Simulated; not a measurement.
**Two states of Mn2ZnAs2**

```
CELL_PARAMETERS angstrom
4.23557 0.00000 0.00000
-2.15810 3.63726 0.00000
0.00000 0.00000 22.29768
ATOMIC_POSITIONS crystal
Mn 0.37849 0.70226 0.50858
Mn 0.72356 0.35863 0.58417
As 0.31471 0.56118 0.61879
As 0.71389 0.33973 0.45245
Zn 0.94106 0.92066 0.38121
```

Single point with r2SCAN, dipole correction along c. Cutoff 500 eV, PAW datasets, 5×5×1 (shifted by 0.5, 0, 0 steps) k mesh, gaussian filling (width 0.0632 eV).

State A: Mn1 up, Mn2 down (collinear spin). State B: Mn1 up, Mn2 up (collinear spin).

Task: Which state is lower, and how do they differ?

Result: State A is lower by 27.0 meV an atom at zero smearing; in free energy at this smearing B lies +27.6 meV an atom from A.

```json
{"state": "A", "free energy (meV/atom)": "0.0", "largest moment in a small sphere (μB)": "4.01", "net moment (μB/cell)": "0.44", "gap on mesh (eV)": "metal", "pressure (GPa)": "-1.6", "largest force (eV/Å)": "1.31"}
{"state": "B", "free energy (meV/atom)": "27.6", "largest moment in a small sphere (μB)": "4.10", "net moment (μB/cell)": "8.01", "gap on mesh (eV)": "metal", "pressure (GPa)": "-1.0", "largest force (eV/Å)": "1.38"}
```

Origin: a slab in vacuum, so it need not be a known compound. Caveats: the exchange-correlation potential is rough where the density is thin; the k mesh is coarse if the cell is a metal; stress is the mean over slab and vacuum.

Of two timed runs behind this (inputs of 5 atoms), the shorter took 63 s of wall time and the longer 65 s, on one thread (processor not recorded). The program was a development build.
